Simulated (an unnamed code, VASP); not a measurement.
# Ru: VASP beside the unnamed code

```
Ru
1.0
     0.00000    2.58183    2.58183
     2.58183    0.00000    2.58183
     2.58183    2.58183    0.00000
Ru
2
Direct
  0.71750 0.92750 0.92750
  0.28250 0.07250 0.07250
```

Change from the starting cell: shortest bond scaled by 0.58, PAW files, source dft.

Alike in both runs: task single point; functional r2SCAN; k mesh 10 × 10 × 10; occupations fermi-dirac, width 0.05 eV; no spin polarisation.

|  | VASP | unnamed code |
| --- | --- | --- |
| version | VASP 6.6.1 | unnamed code |
| potentials or method | VASP PAW PBE potentials, release 64 (Ru_pv) | PAW with other files of the unnamed code's library (source dft), scalar-relativistic |
| plane-wave cutoff (eV) | 520 | 990 |
| valence electrons in the cell | 28 | 32 |

|  | VASP | unnamed code | unnamed code less VASP |
| --- | --- | --- | --- |
| pressure (GPa) | 395.2 | 459.6 | +64.39 |
| largest component of the traceless stress (GPa) | 399.40 | 446.45 | +47.050 |
| rms of the force components (eV/Å) | 113.643 | 126.648 | +13.0050 |

Atom by atom the forces differ by 13.005 eV/Å (rms over components). The two sets of potentials don't hold the same shells in valence.

Caveats: the cell as given lies far from equilibrium; so large a pressure means that the cell lies far from this level's equilibrium, or that cutoff or potentials fall short (VASP); the potentials were made for another functional, which shifts forces and pressure (VASP).

How long it took:

|  | VASP | unnamed code |
| --- | --- | --- |
| wall time | not given | 36 s |
| run on | 1 core | 1 thread |
| processor | Intel Xeon 6975P-C (Granite Rapids) | Arm Neoverse V2 |
| launch command | `mpirun -np 1 vasp_std > vasp.out` | `dft run input.yaml --threads 1 --pin off --max-ram 2048MiB --backend cpu --events-out ev --progress --plain --runs-dir out` |

Each run was timed once on a shared host, so it is rough. A run may also have computed things that aren't shown. The unnamed code was a development build. These times show the scale of the cost.
